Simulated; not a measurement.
LiScS2 as one 4-atom ordering (R-3m) on the rocksalt lattice was relaxed with 5 functionals, cell and atoms free, the symmetry of the start kept (meshes: PBE 8×8×8, r2SCAN 8×8×8, PBEsol 8×8×8, LDA 8×8×8, HSE06 6×6×6). Computed, not measured; no magnetism was allowed, and whether the structure is a known phase isn't checked.

The LDA result:
```
Li Sc S
1.0
     1.80478    1.04199    5.90569
    -1.80478    1.04199    5.90569
     0.00000   -2.08398    5.90569
Li Sc S
1 1 2
Direct
  0.00000 0.00000 0.00000
  0.50000 0.50000 0.50000
  0.24816 0.24816 0.24816
  0.75184 0.75184 0.75184
```

Space group R-3m (No. 166), trigonal; conventional cell a = 3.610 Å, c = 17.717 Å, 16.66 Å³ an atom. Li has 6 S at 2.57 Å; Sc has 6 S at 2.54 Å; S has 3 Sc at 2.54 Å and 3 Li at 2.57 Å.

(1) How does the cell change with PBE?

(2) How does the cell change with r2SCAN?

(3) Held at the r2SCAN cell, what mean stress do LDA and PBE find, and does its sign point to their own minimum?

Results:

(1) a = 3.694 Å, c = 18.262 Å; the volume differs by +8.0 % from LDA's. Li has 6 S at 2.65 Å; Sc has 6 S at 2.59 Å; S has 3 Sc at 2.59 Å and 3 Li at 2.65 Å.

(2) a = 3.690 Å, c = 18.230 Å; the volume differs by +7.6 % from LDA's. Li is surrounded by 6 S at 2.65 Å; Sc is surrounded by 6 S at 2.58 Å; S is surrounded by 3 Sc at 2.58 Å and 3 Li at 2.65 Å.

(3) Yes. LDA -4.65 GPa, and its relaxed volume is -7.0 % from r2SCAN's; PBE +0.39 GPa, and its relaxed volume is +0.4 % from r2SCAN's. Compression counts positive, so a positive stress asks for a larger cell.

Wall time of the runs with 4 atoms in the input: LDA single point, 3.2 s; PBE band structure, 3.7 s; PBEsol relaxation, 10 s; LDA relaxation, 12 s; PBE relaxation, 12 s; r2SCAN relaxation, 20 s; HSE06 relaxation, 6.6 min. They ran on 2 threads (processor not recorded). The times give a sense of scale, and aren't a controlled comparison. The program was a development build.
